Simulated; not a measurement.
Ca, simple cubic: geometry optimisation

Theory: DFT, PBE, plane waves (420 eV) with PAW, scalar-relativistic.

k-point mesh 9×9×9, Fermi-Dirac smearing 0.1 eV, no spin polarisation. Cell and atoms relax.

Starting structure:

```yaml
crystal:
  lattice:
    - [3.6119528465, 0.0, 0.0]
    - [0.0, 3.6119528465, 0.0]
    - [0.0, 0.0, 3.6119528465]
  atoms:
    - { symbol: Ca, position: [0.0, 0.0, 0.0] }
hamiltonian:
  xc: pbe
  pseudopotentials:
    kind: paw
    paw:
      Ca: "pseudopotentials/Ca.paw"
basis:
  ecutwfc: 420
  fft_grid_basis: typed
kpoints:
  mp_grid: { grid: [9, 9, 9], shift: [0, 0, 0] }
magnetization:
  spin_polarized: false
scf:
  occupations: { method: fermi_dirac, width: 0.1 }
relax:
  max_steps: 60
  f_tol: 0.01
  cell: {}
```

Task: The pressure at the start is -0.6 GPa. By how much does the volume change?

Result: From 47.12 to 43.80 Å³ per atom, -7.1 %. The final cell has a = 3.525 Å.

Task: How much energy does the relaxation gain?

Result: 6.7 meV per atom.

Path of the relaxation (the plane waves are chosen anew near the end, which can shift the energy a little):

```json
{"step": "0", "E − E(final) (meV/atom)": "6.67", "V (Å³/atom)": "47.122", "P (GPa)": "-0.65", "max force (eV/Å)": "0.000"}
{"step": "1", "E − E(final) (meV/atom)": "3.39", "V (Å³/atom)": "46.202", "P (GPa)": "-0.48", "max force (eV/Å)": "0.000"}
{"step": "2", "E − E(final) (meV/atom)": "-0.12", "V (Å³/atom)": "43.800", "P (GPa)": "0.04", "max force (eV/Å)": "0.000"}
{"step": "3", "E − E(final) (meV/atom)": "0.00", "V (Å³/atom)": "43.800", "P (GPa)": "0.04", "max force (eV/Å)": "0.000"}
```

Time and hardware: the PBE relaxation behind this took 5.2 s (wall time) on one thread (processor not recorded). The program was a development build.
